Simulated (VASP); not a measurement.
# Re (an interface model) in VASP: a series of runs

One crystal, Re (an interface model), is run at these levels: PBE, PBE+D3(BJ); tasks: single point.

All numbers are computed with VASP 6.6.1; they aren't measurements. Logs are shortened: lines on timing, memory, paths and dates and some standing lists are left out, and cuts for length are marked.

## (1) The crystal as given

The cell holds a interface, 12 atoms: a = 2.776 Å, b = 2.776 Å, c = 26.887 Å, α = 90.00°, β = 90.00°, γ = 120.00°.

The cell was built by a generator and needn't be a form met in nature.

## (2) Single point, PBE

File INCAR:

```
SYSTEM = Re
PREC = Accurate
ENCUT = 520
EDIFF = 1E-6
ISMEAR = 1
SIGMA = 0.1
LREAL = .False.
LASPH = .True.
NELM = 80
ALGO = Normal
ISIF = 2
LWAVE = .False.
LCHARG = .True.
GGA = PE
LVHAR = .True.
NBANDS = 54
KPAR = 8
```

File KPOINTS:

```
regular mesh
0
Gamma
  6 6 1
  0 0 0
```

File POSCAR:

```
Re                                      
1.0
    2.7757631600      0.0000000000      0.0000000000
   -1.3878815800      2.4038813900      0.0000000000
    0.0000000000      0.0000000000     26.8867914495
  Re            
    12
Direct
     0.0000000000000000    0.0000000000000000    0.9998901321188391
     0.3333330000000032    0.6666669999999968    0.0837719762630463
     0.0000000000000000    0.0000000000000000    0.1662280237369537
     0.3333330000000032    0.6666669999999968    0.2501098678811607
     0.6666669999999968    0.3333330000000032    0.3332234621188414
     0.0000000000000000    0.0000000000000000    0.4171053162630421
     0.6666669999999968    0.3333330000000032    0.4995613537369558
     0.0000000000000000    0.0000000000000000    0.5834431978811631
     0.3333330000000032    0.6666669999999968    0.6665568021188369
     0.6666669999999968    0.3333330000000032    0.7504386462630441
     0.3333330000000032    0.6666669999999968    0.8328946837369580
     0.6666669999999968    0.3333330000000032    0.9167765378811589
```

Potentials or basis: VASP PAW PBE potentials, release 64 (Re).

The run is started by

```sh
> cat potpaw_PBE.64/Re/POTCAR > POTCAR
> mpirun -np 8 vasp_std > vasp.out
```

OUTCAR:

```text
SYSTEM = Re
   PREC = Accurate
   ENCUT = 520
   EDIFF = 1E-6
   ISMEAR = 1
   LREAL = .False.
   LASPH = .True.
   NELM = 80
   ISIF = 2
   GGA = PE

 ion  position               nearest neighbor table
   1  0.000  0.000  1.000-  12 2.75  12 2.75  12 2.75   2 2.77   2 2.77   2 2.77
   2  0.333  0.667  0.084-   3 2.74   3 2.74   3 2.74   1 2.77   1 2.77   1 2.77
   3  0.000  0.000  0.166-   2 2.74   2 2.74   2 2.74   4 2.77   4 2.77   4 2.77
   4  0.333  0.667  0.250-   5 2.75   5 2.75   5 2.75   3 2.77   3 2.77   3 2.77
   5  0.667  0.333  0.333-   4 2.75   4 2.75   4 2.75   6 2.77   6 2.77   6 2.77
   6  0.000  0.000  0.417-   7 2.74   7 2.74   7 2.74   5 2.77   5 2.77   5 2.77
   7  0.667  0.333  0.500-   6 2.74   6 2.74   6 2.74   8 2.77   8 2.77   8 2.77
   8  0.000  0.000  0.583-   9 2.75   9 2.75   9 2.75   7 2.77   7 2.77   7 2.77
   9  0.333  0.667  0.667-   8 2.75   8 2.75   8 2.75  10 2.77  10 2.77  10 2.77
  10  0.667  0.333  0.750-  11 2.74  11 2.74  11 2.74   9 2.77   9 2.77   9 2.77
  11  0.333  0.667  0.833-  10 2.74  10 2.74  10 2.74  12 2.77  12 2.77  12 2.77
  12  0.667  0.333  0.917-   1 2.75   1 2.75   1 2.75  11 2.77  11 2.77  11 2.77

  LATTYP: Found a hexagonal cell.
 ALAT       =     2.7757631600
 C/A-ratio  =     9.6862700093

  Lattice vectors:

 A1 = (   2.7757631600,   0.0000000000,   0.0000000000)
 A2 = (  -1.3878815800,   2.4038813900,   0.0000000000)
 A3 = (   0.0000000000,   0.0000000000,  26.8867914495)

Analysis of symmetry for initial positions (statically):
=====================================================================
 Subroutine PRICEL returns following result:

  LATTYP: Found a trigonal (rhomboedric) cell.
 ALAT       =     9.1044198427
 COS(alpha) =     0.9535238355

  Lattice vectors:

 A1 = (  -0.0000013879,   1.6025883946,  -8.9622637269)
 A2 = (   1.3878801921,  -0.8012929954,  -8.9622637269)
 A3 = (  -1.3878788042,  -0.8012953993,  -8.9622639957)

   3 primitive cells build up your supercell.

 Routine SETGRP: Setting up the symmetry group for a
 hexagonal supercell.

 Subroutine GETGRP returns: Found 12 space group operations
 (whereof  6 operations were pure point group operations)
 out of a pool of 24 trial point group operations.

The static configuration has the point symmetry C_3v.
 The point group associated with its full space group is D_3d.

Analysis of symmetry for dynamics (positions and initial velocities):
=====================================================================
 Subroutine PRICEL returns following result:

  LATTYP: Found a trigonal (rhomboedric) cell.
 ALAT       =     9.1044198427
 COS(alpha) =     0.9535238355

  Lattice vectors:

 A1 = (  -0.0000013879,   1.6025883946,  -8.9622637269)
 A2 = (   1.3878801921,  -0.8012929954,  -8.9622637269)
 A3 = (  -1.3878788042,  -0.8012953993,  -8.9622639957)

   3 primitive cells build up your supercell.

 Routine SETGRP: Setting up the symmetry group for a
 hexagonal supercell.

 Subroutine GETGRP returns: Found 12 space group operations
 (whereof  6 operations were pure point group operations)
 out of a pool of 24 trial point group operations.

The dynamic configuration has the point symmetry C_3v.
 The point group associated with its full space group is D_3d.

 Subroutine INISYM returns: Found 12 space group operations
 (whereof  6 operations are pure point group operations),
 and found     3 'primitive' translations

----------------------------------------------------------------------------------------

                                     Primitive cell

  volume of cell :      59.8016

  direct lattice vectors                    reciprocal lattice vectors
    -0.000001388  1.602588395 -8.962263727    -0.000000357  0.415993696 -0.037192984
     1.387880192 -0.801292995 -8.962263727     0.360262008 -0.207996533 -0.037192984
    -1.387878804 -0.801295399 -8.962263996    -0.360261641 -0.207997157 -0.037192984

  length of vectors
     9.104419843  9.104419421  9.104419686     0.417653054  0.417653673  0.417653666

  position of ions in fractional coordinates (direct lattice)
     0.000109868  0.000109868  0.000109868
     0.582894684  0.582894684  0.582894684
     0.833771976  0.833771976  0.833771976
     0.416556802  0.416556802  0.416556802

  ion indices of the primitive-cell ions
   primitive index   ion index
                 1           1
                 2           6
                 3           3
                 4           8

----------------------------------------------------------------------------------------

 KPOINTS: regular mesh

Automatic generation of k-mesh.
 Grid dimensions read from file:
 generate k-points for:    6    6    1

 Generating k-lattice:

  Cartesian coordinates                     Fractional coordinates (reciprocal lattice)
     0.060043547  0.034666159  0.000000000     0.166666667 -0.000000000  0.000000000
     0.000000000  0.069332317  0.000000000     0.000000000  0.166666667  0.000000000
     0.000000000  0.000000000  0.037192984     0.000000000  0.000000000  1.000000000

  Length of vectors
     0.069332317  0.069332317  0.037192984

  Shift w.r.t. Gamma in fractional coordinates (k-lattice)
     0.000000000  0.000000000  0.000000000

 Subroutine IBZKPT returns following result:
 ===========================================

 Found      7 irreducible k-points:

 Following reciprocal coordinates:
            Coordinates               Weight
  0.000000  0.000000  0.000000      1.000000
  0.166667  0.000000  0.000000      6.000000
  0.333333  0.000000  0.000000      6.000000
  0.500000  0.000000  0.000000      3.000000
  0.166667  0.166667  0.000000      6.000000
  0.333333  0.166667  0.000000     12.000000
  0.333333  0.333333  0.000000      2.000000
   k-points           NKPTS =      7   k-points in BZ     NKDIM =      7   number of bands    NBANDS=     54
   number of dos      NEDOS =    301   number of ions     NIONS =     12
   total plane-waves  NPLWV = 115200
   dimension x,y,z NGX =    24 NGY =   24 NGZ =  200
   dimension x,y,z NGXF=    48 NGYF=   48 NGZF=  400
   ions per type =              12
   NGX,Y,Z   is equivalent  to a cutoff of  14.37, 14.37, 12.37 a.u.
   NGXF,Y,Z  is equivalent  to a cutoff of  28.75, 28.75, 24.73 a.u.
 SYSTEM =  Re
   PREC   = accura    normal or accurate (medium, high low for compatibility)
   ISTART =      0    job   : 0-new  1-cont  2-samecut
   ICHARG =      2    charge: 1-file 2-atom 10-const
   ISPIN  =      1    spin polarized calculation?
   LNONCOLLINEAR =      F non collinear calculations
   LSORBIT =      F    spin-orbit coupling
   LASPH  =      T    aspherical Exc in radial PAW
   ENCUT  =  520.0 eV  38.22 Ry    6.18 a.u.   5.16  5.16 49.99*2*pi/ulx,y,z
   NELM   =     80;   NELMIN=  2; NELMDL= -5     # of ELM steps
   EDIFF  = 0.1E-05   stopping-criterion for ELM
   LREAL  =      F    real-space projection
   EDIFFG = 0.1E-04   stopping-criterion for IOM
   NSW    =      0    number of steps for IOM
   IBRION =     -1    ionic relax: 0-MD 1-quasi-New 2-CG
   NFREE  =      0    steps in history (QN), initial steepest desc. (CG)
   ISIF   =      2    stress and relaxation
   ISYM   =      2    0-nonsym 1-usesym 2-fastsym
   POTIM  = 0.5000    time-step for ionic-motion
   TEBEG  =    0.0;   TEEND  =   0.0 temperature during run
   PSTRESS=    0.0 pullay stress
   NELECT =      84.0000    total number of electrons
   NUPDOWN=      -1.0000    fix difference up-down
   EMIN   =  10.00;   EMAX   =-10.00  energy-range for DOS
   EFERMI =   0.00;   METHOD = LEGACY
   ISMEAR =     1;   SIGMA  =   0.10  broadening in eV -4-tet -1-fermi 0-gaus
   EFERMI_NEDOS =   21; number of points for ismear=-14 and -15
   IALGO  =     38    algorithm
   IMIX   =      4    mixing-type and parameters
     AMIX     =   0.40;   BMIX     =  1.00
     AMIX_MAG =   1.60;   BMIX_MAG =  1.00
  volume/ion in A,a.u.               =      14.95       100.89
  Fermi-wavevector in a.u.,A,eV,Ry     =   1.271227  2.402271 21.987262  1.616018
  Thomas-Fermi vector in A             =   2.404172
   LORBIT       =      0    0 simple, 1 ext, 2 COOP (PROOUT), +10 PAW based schemes
   GGA     = PE    functional components
   LHFCALC =     F    Hartree Fock is set to
   AEXX    =    0.0000 exact exchange contribution
   IVDW    =     0    specifies the selected vdW correction
   LEPSILON=     F    determine dielectric tensor
   LRPA    =     F    only Hartree local field effects (RPA)
 non-spin polarized calculation
 Methfessel and Paxton  Order N= 1 SIGMA  =   0.10
  energy-cutoff  :      520.00
  volume of cell :      179.40
 maximum number of plane-waves:      4853
 NGX is ok and might be reduce to    24
   NGX = 11   NGY = 11   NGZ = 99

 number of electron      83.9999997 magnetization

 Free energy of the ion-electron system (eV)
  ---------------------------------------------------
  ext. energy  EPLUGINS =         0.00000000
  ---------------------------------------------------
  free energy    TOTEN  =      -148.96683095 eV

  energy without entropy =     -148.96407361  energy(sigma->0) =     -148.96591184

 E-fermi :   7.7609     XC(G=0): -13.6442

 val. band max:        7.7552106617   @ k =   0.5000   0.0000   0.0000
 cond. band min:       7.7798311610   @ k =   0.1667   0.0000   0.0000
 fundamental gap:      0.0246204993
 Fermi energy:         7.7608852840

 k-point     1 :       0.0000    0.0000    0.0000
  band No.  band energies     occupation
      1      -2.0659      2.00000
      2      -1.7457      2.00000
      3      -1.7457      2.00000
      4      -0.8596      2.00000
      5      -0.8596      2.00000
      6       0.2452      2.00000
[... 46 lines left out ...]
     53       8.5476     -0.00000
     54       8.5485     -0.00000
[... 340 lines left out ...]
     53      10.8996      0.00000
     54      10.9622      0.00000

------------------------ aborting loop because EDIFF is reached ----------------------------------------

  FORCE on cell =-STRESS in cart. coord.  units (eV):
  Direction    XX          YY          ZZ          XY          YZ          ZX
  --------------------------------------------------------------------------------------
  -------------------------------------------------------------------------------------
  Total       -0.6343491     -0.6343490      1.9235452     -0.0000000     -0.0000000      0.0000000
  in kB       -5.6650593     -5.6650592     17.1782355     -0.0000000     -0.0000000      0.0000000
  external PRESSURE =       1.9493723 kB  Pullay stress =       0.0000000 kB

 VOLUME and BASIS-vectors are now :
 -----------------------------------------------------------------------------
  energy-cutoff  :      520.00
  volume of cell :      179.40
      direct lattice vectors                 reciprocal lattice vectors
     2.775763160  0.000000000  0.000000000     0.360261284  0.207996951  0.000000000
    -1.387881580  2.403881390  0.000000000     0.000000000  0.415993902  0.000000000
     0.000000000  0.000000000 26.886791449     0.000000000  0.000000000  0.037192984

 POSITION                                       TOTAL-FORCE (eV/Angst)
 -----------------------------------------------------------------------------------
      0.00000      0.00000     26.88384        -0.000000      0.000000      0.019901
     -0.00000      1.60259      2.25236        -0.000000      0.000000     -0.225520
      0.00000      0.00000      4.46934         0.000000     -0.000000      0.225520
     -0.00000      1.60259      6.72465         0.000000     -0.000000     -0.019901
      1.38788      0.80129      8.95931        -0.000000      0.000000      0.019901
      0.00000      0.00000     11.21462        -0.000000      0.000000     -0.225520
      1.38788      0.80129     13.43160         0.000000     -0.000000      0.225520
      0.00000      0.00000     15.68692        -0.000000     -0.000000     -0.019901
     -0.00000      1.60259     17.92157        -0.000000      0.000000      0.019901
      1.38788      0.80129     20.17689        -0.000000      0.000000     -0.225520
     -0.00000      1.60259     22.39387         0.000000     -0.000000      0.225520
      1.38788      0.80129     24.64918         0.000000     -0.000000     -0.019901
 -----------------------------------------------------------------------------------
    total drift:                                0.000000     -0.000000     -0.000014

  FREE ENERGIE OF THE ION-ELECTRON SYSTEM (eV)
  ---------------------------------------------------
  free  energy   TOTEN  =      -148.9668309523 eV

  energy  without entropy=     -148.9640736072  energy(sigma->0) =     -148.96591184
```

Wall time 31 s (8 MPI ranks of Intel Xeon 6975P-C (Granite Rapids), shared host); peak memory 0.35 GiB.

Results:

```
Free energy            : -148.9668 eV
Pressure               : 0.2 GPa
Largest force          : 0.226 eV/Å
Band gap on the k mesh : none (metal or under the smearing width)
```

Forces on the atoms (eV/Å):
```
Re   0.000  0.000  0.020
Re   0.000  0.000 -0.226
Re   0.000  0.000  0.226
Re   0.000  0.000 -0.020
Re   0.000  0.000  0.020
Re   0.000  0.000 -0.226
Re   0.000  0.000  0.226
Re   0.000  0.000 -0.020
Re   0.000  0.000  0.020
Re   0.000  0.000 -0.226
Re   0.000  0.000  0.226
Re   0.000  0.000 -0.020
```

Levels at points of the mesh, in eV from the Fermi level:
```csv
k point,band 37,band 38,band 39,band 40,band 41,band 42,band 43,band 44,band 45,band 46
"(0.00, 0.00, 0.00)",-1.44,-1.44,-1.44,-1.20,-1.20,-0.98,-0.98,-0.98,-0.98,-0.34
"(0.50, 0.00, 0.00)",0.25,0.39,0.60,0.60,0.92,1.84,1.84,1.86,1.86,3.35
```

Caveat: the k mesh is coarse (spacing up to 0.44 Å⁻¹), so the values aren't converged.

## (3) Single point, PBE+D3(BJ)

Changes to INCAR since step 2:

```diff
@@ -14,2 +14,3 @@
 GGA = PE
+IVDW = 12
 LVHAR = .True.
```

File KPOINTS:

```
regular mesh
0
Gamma
  19 19 3
  0 0 0
```

POSCAR is that of step 2.

Potentials or basis: VASP PAW PBE potentials, release 64 (Re).

The run is started by

```sh
> cat potpaw_PBE.64/Re/POTCAR > POTCAR
> mpirun -np 8 vasp_std > vasp.out
```

Run time: 4.1 min. Hardware: 8 MPI ranks of Intel Xeon 6975P-C (Granite Rapids), shared host; peak memory 0.87 GiB.

Results (log left out):

```
Free energy                : -156.5346 eV
Pressure                   : -7.4 GPa
Largest force              : 0.007 eV/Å
Band gap on the k mesh     : none (metal or under the smearing width)
Dispersion energy per atom : -0.645 eV
```

Forces on the atoms (eV/Å):
```
Re   0.000  0.000 -0.007
Re   0.000  0.000  0.002
Re   0.000  0.000 -0.002
Re   0.000  0.000  0.007
Re   0.000  0.000 -0.007
Re   0.000  0.000  0.002
Re   0.000  0.000 -0.002
Re   0.000  0.000  0.007
Re   0.000  0.000 -0.007
Re   0.000  0.000  0.002
Re   0.000  0.000 -0.002
Re   0.000  0.000  0.007
```

Stress tensor (GPa, compression positive):
```
-7.48  0.00  0.00
 0.00 -7.48  0.00
 0.00  0.00 -7.10
```

Levels at points of the mesh, in eV from the Fermi level:
```
           k point  band 39  band 40  band 41  band 42  band 43  band 44
(0.00, 0.00, 0.00)    -1.52    -1.29    -1.29    -1.07    -1.07    -1.07
```

[end of part 1 of 2]
